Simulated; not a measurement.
## N started midway between two neighbours in wurtzite AlN, 97 atoms, charge +1

All numbers come from an electronic-structure code (PAW, plane waves, no spin–orbit coupling) at the single k point (¼, ¼, ¼) without its symmetry partners. The atoms were relaxed with PBEsol in a fixed cell; other functionals are single points on those atoms unless said otherwise. The valence top and gap of the host come from its small cell on a dense mesh, with the band extrema sought between the mesh points, lined up by the mean potential, PBEsol gap 4.09 eV, HSE06 gap 5.54 eV. The charge correction uses an assumed dielectric constant of 8.5.

Cell: a = 9.341 Å, b = 10.787 Å, c = 9.967 Å, α = 90.00°, β = 90.00°, γ = 90.00°.

Nearest atoms after relaxation, from the placed atom (for vacancies from the middle of the vacant sites): N at 1.29 Å, Al at 1.80 Å, Al at 1.93 Å, N at 2.55 Å, N at 2.58 Å, Al at 2.69 Å, Al at 2.71 Å, N at 2.74 Å.

Chemical potentials μ are those of reference phases of the elements at zero temperature by the same functional (the usual solids, diamond for C, grey Sn, and the molecules H2, N2, O2, F2, Cl2, Br2 and S8).

```
functional  E(defect) − E(host) − Σ nμ + q·E_VBM (eV)  monopole (eV)  alignment (eV)  formation energy at E_F = VBM (eV)  moment (μB)            wall time, shared host
    PBEsol                                       3.55           0.24            0.02                                3.81  0 (no spin)  35 s on NVIDIA H100 (relaxation)
     HSE06                                       3.35           0.24            0.03                                3.62  0 (no spin)               53 s on NVIDIA H100
```

HSE06 one-electron levels near the gap (the ten most localised at most), from the host's valence top, not corrected for the charge's images:

```tsv
level (eV)	spin	filling	atoms sharing it	element of the atom with most weight
-0.25	both	2.00	55.8	spread
-0.16	both	2.00	50.7	spread
0.67	both	2.00	5.1	N
2.33	both	0.00	3.8	N
```

The runs had no spin polarisation though PBEsol leaves holes or close levels at the Fermi level; a state of higher spin may be lower.

All elements are taken at their own reference at once; growth conditions shift these energies, within the limits that competing phases set.

One k point and a cell of this size can leave errors of several tenths of an eV in such numbers.
